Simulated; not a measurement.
The cell of GaO3 is invented: random cell by space group and Wyckoff sites (P2_1/c, No. 14). Lengths were set from tabulated atomic sizes, so they are only a guess.

```yaml
crystal:
  lattice:
    - [5.40967, 0.00000, 0.00000]
    - [0.00000, 3.45106, 0.00000]
    - [-1.40591, 0.00000, 5.33675]
  atoms:
    - { symbol: Ga, position: [0.00000, 0.00000, 0.50000] }
    - { symbol: Ga, position: [0.00000, 0.50000, 0.00000] }
    - { symbol: O, position: [0.00000, 0.00000, 0.00000] }
    - { symbol: O, position: [0.00000, 0.50000, 0.50000] }
    - { symbol: O, position: [0.51545, 0.45238, 0.35655] }
    - { symbol: O, position: [0.48455, 0.95238, 0.14345] }
    - { symbol: O, position: [0.48455, 0.54762, 0.64345] }
    - { symbol: O, position: [0.51545, 0.04762, 0.85655] }
```

Method: DFT PBE, scalar-relativistic, plane waves, PAW. Cutoff 420 eV, Gaussian smearing, Γ-centred meshes. Cell and atoms relax first on a coarse mesh, the cell is then made exact in the group found at 0.06 to 0.08 Å, and last on a converged mesh; the steps can't lower the symmetry of their start. No spin polarisation.

A guess keeps its type if space group and coordination stay and the shape of the cell changes little (axis ratios within about 15 %, angles within 6°); the volume may change.

Q: Will the relaxed cell still be of the starting type?

A: It doesn't keep its type. The symmetry goes from P2_1/c (No. 14) to C2/m (No. 12), and the primitive cell from 8 to 4 atoms. The volume per atom shrinks by 19.5 %, from 12.5 to 10.0 Å³. The shortest distance goes from 1.67 Å (O–O) to 1.32 Å (O–O). Counting neighbours within 15 % of an atom's shortest distance, the start has Ga 2, O 1/2 and the end Ga 6, O 1/4. In detail, at the end Ga is surrounded by 6 O at 2.03–2.11 Å; around O on a site of symmetry 2/m lie 4 Ga at 2.03–2.11 Å; O on a site of symmetry m has 1 O at 1.32 Å and 1 Ga at 2.03 Å.

```cif
data_structure
_symmetry_space_group_name_H-M 'C2/m'
_symmetry_Int_Tables_number 12
_cell_length_a 4.0555
_cell_length_b 4.2195
_cell_length_c 4.7545
_cell_angle_alpha 90.000
_cell_angle_beta 99.782
_cell_angle_gamma 90.000
_cell_volume 80.18
loop_
_atom_site_label
_atom_site_type_symbol
_atom_site_symmetry_multiplicity
_atom_site_Wyckoff_symbol
_atom_site_fract_x
_atom_site_fract_y
_atom_site_fract_z
_atom_site_occupancy
Ga1 Ga 2 b 0.50000 0.00000 0.00000 1
O1 O 2 a 0.00000 0.00000 0.00000 1
O2 O 4 i 0.62890 0.00000 0.43259 1
```

The last run used a 12×12×8 mesh (in the run's order of axes) for its 4-atom cell and Gaussian smearing of 0.10 eV. An odd number of electrons in the primitive cell allows no gap without spin; a larger cell or a magnetic state could open one. The cell is a metal run without spin; a magnetic state may lie lower. A structure relaxed within its symmetry needn't be a true minimum. Another cell of the same search, in P2_1/m, lies 111 meV/atom lower, so this cell isn't the stable form at this level.

In counts of neighbours, a slash parts the counts of unlike sites.

Timing: 6 of the runs behind this (inputs of 4 to 8 atoms; 1 unconverged or failed) lasted 7.8 s to 30 min of wall time each (median 53 s), on one thread of Intel Xeon at 2.7 GHz. For example: PBE single point (2 runs, 4 atoms), 7.8 to 8.1 s each; PBE cell relaxation (3 runs, 4 to 8 atoms), 29 s to 30 min each. Launch command: `dft run input.yaml --threads 1 --pin off --max-ram 2560MiB --backend cpu --events-out ev --progress --plain --runs-dir out`. Each time covers all that its run computed. The hosts were shared, and the program was a development build.
